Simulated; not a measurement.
Theory: DFT PBE, scalar-relativistic, plane waves, PAW. All cells share a 420 eV cutoff and Γ-centred k meshes spaced at most about 0.3 Å⁻¹ (about 0.25 or finer for metals, 2π included). Spin is collinear in cells that carry moments; the others ran without spin or lost their moments.

Temperature and zero-point effects are left out.

Two relaxed structures of SiIr3Ru:

A. (no moments) Space group Pm-3m (No. 221), cubic, a = 4.679 Å. Around Si lie 12 Ir at 3.31 Å; Ru has 6 Ir at 2.34 Å; around Ir lie 2 Ru at 2.34 Å, 4 Si at 3.31 Å and 8 Ir at 3.31 Å.

B. (parallel moments up to 2.7 μB) Space group Pm-3m (No. 221), cubic, a = 4.402 Å. Around Si lie 6 Ir at 2.20 Å; Ru has 12 Ir at 3.11 Å; Ir has 2 Si at 2.20 Å, 4 Ru at 3.11 Å and 8 Ir at 3.11 Å.

Task: Which arrangement of the elements on these sites is preferred, and by what margin?

Result: B is lower, by 0.85 eV/atom. The two share one framework of sites and differ in which element sits where. A has the antiperovskite type, space group Pm-3m (No. 221), 20.5 Å³/atom and no gap on its mesh; B has the antiperovskite type, space group Pm-3m (No. 221), 17.1 Å³/atom and no gap. Counting Ir or Ru atoms around Si (for each partner element, those within 1.25 times its shortest distance or 1.15 times the sum of covalent radii, where it is the nearest in units of that sum or under 1.3; the shortest distance is added where it exceeds 1.18 times the sum of covalent radii), A has Si 12 from 3.3 Å and B has Si 6. Their magnetic states differ too, which can make part of the margin. The denser one is the lower, and pressure would at first widen the difference. Even the lower one lies +1.06 eV/atom against the reference forms of the elements (uncorrected), so neither is stable at this level. Both come from invented guesses. The lowest form computed isn't among them: it has space group P4mm (No. 99), 16.7 Å³/atom and lies 0.93 eV/atom below the best shown.

Spin–orbit coupling, which can matter for Ir, is left out. Another magnetic order may lie lower.
